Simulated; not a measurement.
What DFT gives for CO$_{2}$

```yaml
crystal:
  lattice:
    - [0.00000, 2.13187, 2.13187]
    - [2.13187, 0.00000, 2.13187]
    - [2.13187, 2.13187, 0.00000]
  atoms:
    - { symbol: C, position: [0.00000, 0.00000, 0.00000] }
    - { symbol: O, position: [0.25000, 0.25000, 0.25000] }
    - { symbol: O, position: [0.75000, 0.75000, 0.75000] }
```

Method: PBE, no spin polarisation; PAW, plane waves to 420 eV, 13×13×13 Γ-centred mesh, fermi-dirac occupations (width 0.1 eV), atoms fixed.

(1) Metal or insulator?

(2) What is the formation energy?

(3) How is the charge shared?

(4) What does the stress say?

(5) Describe some of the short contacts.

Origin: a known structure type with other elements, at an estimated volume, so it need not be a known compound. Caveats: many states at the Fermi level without spin polarisation, so a magnetic state may lie lower; atoms or cell far from equilibrium.

Results:

(1) It is a metal, with about 1.5 states/eV a cell as the mean within 0.25 eV of the Fermi level, mostly O p (81 %) and C s (15 %).

(2) 2.46 eV an atom against the elements' usual phases (free molecules for gases, crystals otherwise, with no correction for O₂ or N₂), so at this geometry it isn't bound against them. Relaxing would lower it.

(3) Bader charges in e: C +0.92, O -0.46. In the mean C gives up most and O takes most.

(4) The pressure is 39.0 GPa (compression positive), so with the atoms held at these fractions the cell would first expand.

(5) C–O at 1.85 Å: least valence density 0.73 e/Å³ and ELF 0.54 there. O–O at 2.13 Å: least valence density 0.34 e/Å³ and ELF 0.08 there. These are pseudo-fields; inside the PAW spheres they differ from the all-electron ones.

Cost: the run behind this (3 atoms in its input) took 14 s of wall time on one thread (processor not recorded). The program was a development build.
